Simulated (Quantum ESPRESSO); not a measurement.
## Si3S in Quantum ESPRESSO: the effect of functional

Si3S:

```
Si S
1.0
     3.78170    0.00000    0.00000
    -1.89085    3.27505    0.00000
     0.00000    0.00000    6.19457
Si S
3 1
Direct
  0.31868 0.00000 0.63732
  0.00000 0.31868 0.63732
  0.68132 0.68132 0.63732
  0.00000 0.00000 0.87832
```

The cell was built by a generator and needn't be a form met in nature.

Alike in all runs:

- Program: Quantum ESPRESSO 7.5
- Task: phonons
- Cutoff: 612 eV
- Density cutoff: 4898 eV
- k mesh: 4 × 4 × 2, shifted
- Occupations: fermi-dirac, width 0.05 eV
- Spin: no spin polarisation

Each run relaxes the cell or the atoms first.

| functional | potentials or basis | relaxed volume (Å³/atom) | highest phonon frequency (cm⁻¹) |
| --- | --- | --- | --- |
| LDA | GBRV 1.5 LDA | 19.19 | 445 |
| PBE | GBRV 1.5 PBE | 21.47 | 434 |
| revPBE | GBRV 1.5 PBE | ? | ? |

What does the run with functional revPBE give?

Relaxed volume 31.85 Å³/atom; highest phonon frequency 446 cm⁻¹.

Caveats: all runs use coarse meshes; the mesh is thin for the phonons of a metal; the layers were relaxed without a dispersion term, so their spacing and the soft interlayer modes are unreliable; some modes are imaginary (some runs); this functional lacks dispersion, which binds the layers, so the pressure and a relaxed spacing across them are unreliable (some runs); the potentials were made for another functional, which shifts forces and pressure (some runs); the volume moved by over 15 % at a fixed basis, so the end points are rough (some runs); this functional lacks dispersion, which binds the layers, so the pressure and a relaxed spacing across them are unreliable, and here the layers came unbound (some runs).

Wall-clock times: LDA phonon run, 9.4 min; PBE phonon run, 11 min; revPBE phonon run, 12 min. They ran on one thread of Arm Neoverse V2. Each time covers all that its run computed. The hosts were shared with other jobs, which can slow a run.
